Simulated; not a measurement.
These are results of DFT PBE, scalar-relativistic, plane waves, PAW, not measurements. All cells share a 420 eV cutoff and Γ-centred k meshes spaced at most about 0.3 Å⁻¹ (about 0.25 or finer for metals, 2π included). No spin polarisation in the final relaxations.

All energies are static (0 K, no zero-point motion). All come from trial cells, and lower structures may exist.

Question: Which of these relaxed structures of ScB₂Sb₃ is the lowest in energy?
1.

```
Sc B Sb
1.0
     5.06925    0.00000    0.00000
     0.00000    3.72601    0.00000
    -0.00388    0.00000    6.50361
Sc B Sb
1 2 3
Direct
  0.41994 0.00000 0.41296
  0.91256 0.00000 0.31306
  0.46705 0.00000 0.79384
  0.89164 0.00000 0.96835
  0.92369 0.50000 0.50525
  0.38513 0.50000 0.00654
```

2.

```
Sc B Sb
1.0
     3.36817    0.00000    0.00000
     0.00000    3.36817    0.00000
     0.00000    0.00000   10.35123
Sc B Sb
1 2 3
Direct
  0.50000 0.50000 0.12418
  0.00000 0.00000 0.97080
  0.50000 0.50000 0.64016
  0.00000 0.00000 0.59214
  0.00000 0.00000 0.31057
  0.50000 0.50000 0.86215
```

3.

```
Sc B Sb
1.0
     3.39946    0.00000    0.00000
     0.00000    3.39946    0.00000
     0.00000    0.00000   10.90585
Sc B Sb
1 2 3
Direct
  0.50000 0.50000 0.00000
  0.50000 0.50000 0.21026
  0.50000 0.50000 0.78974
  0.00000 0.00000 0.78766
  0.00000 0.00000 0.21234
  0.00000 0.00000 0.50000
```

4.

```
Sc B Sb
1.0
     3.37264   -4.98379    0.00000
     3.37264    4.98379    0.00000
     0.00000    0.00000    3.47028
Sc B Sb
1 2 3
Cartesian
  3.3726 0.0000 0.0000
  3.3726 2.4576 0.0000
  3.3726 -2.4576 0.0000
  0.0000 0.0000 0.0000
  1.6863 -2.4919 1.7351
  1.6863 2.4919 1.7351
```

Answer: 1. It has space group Pm (No. 6); the next, 2, with space group P4mm (No. 99), lies 109 meV/atom higher. The shortest distance is 2.24 Å (B–Sb) in the lowest and 2.30 Å (B–Sb) in the next. The next holds Sb–Sb pairs (shortest 2.91 Å); in the lowest the shortest Sb–Sb distance is 3.13 Å, near bonding range too. Even the lowest lies +0.39 eV/atom against the elements.

These runs have no spin–orbit coupling, which can matter for Sb. Cells relaxed within their symmetry can be saddle points. The Pm cell of ScB2Sb3 came from shaking the Cmmm one. Some structure types and database cells were kept out of the candidates from the start, so a known form may be missing.

Timing: 4 of the runs behind this (PBE cell relaxation; inputs of 6 atoms) needed 86 s to 6 min of wall time each, on one thread of Intel Xeon at 2.7 GHz. Launch command: `dft run input.yaml --threads 1 --pin off --max-ram 2560MiB --backend cpu --events-out ev --progress --plain --runs-dir out`. The hosts were shared, and the program was a development build.
